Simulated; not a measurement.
This trial cell of Te₄O was written down by chemical analogy (I-43m, No. 217). Its size is a guess.

```
Te O
1.0
    -3.27500    3.27500    3.27500
     3.27500   -3.27500    3.27500
     3.27500    3.27500   -3.27500
Te O
4 1
Direct
  0.00000 0.00000 0.62000
  0.00000 0.62000 0.00000
  0.62000 0.00000 0.00000
  0.38000 0.38000 0.38000
  0.00000 0.00000 0.00000
```

Level of theory: DFT PBE, scalar-relativistic, plane waves, PAW. Cutoff 420 eV, Gaussian smearing, Γ-centred meshes. Cell and atoms relax first on a coarse mesh, the cell is then made exact in the group found at 0.06 to 0.08 Å, and last on a converged mesh; the steps can't lower the symmetry of their start. No spin polarisation.

A guess keeps its type if space group and coordination stay and the shape of the cell changes little (axis ratios within about 15 %, angles within 6°); the volume may change.

Problem. Does this structure survive the relaxation?

Solution. It keeps its type. The symmetry stays I-43m (No. 217). The volume per atom shrinks by 6.1 %, from 28.1 to 26.4 Å³. The shortest distance goes from 2.16 Å (Te–O) to 2.38 Å (Te–O). Counting neighbours within 15 % of an atom's shortest distance, the start has O 4, Te 1 and the end O 4, Te 1.

The zero of energy is the elements' standard structures at the same level (O₂ as a molecule); no fitted shifts are applied.

Problem. At what energy does it end?

Solution. +0.10 eV/atom. The separate elements lie lower, so it is unstable against them.

The last run used an 8×8×8 mesh for its 5-atom cell and Gaussian smearing of 0.10 eV. Spin–orbit coupling, which can matter for Te, is left out. The reference form of Te is held partly by dispersion forces, which this level lacks. Symmetry constrained the relaxation, so the result can be a saddle point. Another cell of the same search, in P4/mmm, lies 197 meV/atom lower, so this cell isn't the stable form at this level.

Time and hardware: 3 of the runs behind this (PBE cell relaxation; inputs of 5 atoms) needed 7.5 to 76 s of wall time each, on one thread of Intel Xeon 6975P-C (Granite Rapids). Launch command: `dft run input.yaml --threads 1 --pin off --max-ram 2560MiB --backend cpu --events-out ev --progress --plain --runs-dir out`. The hosts were shared, so the times are rough. The program was a development build.
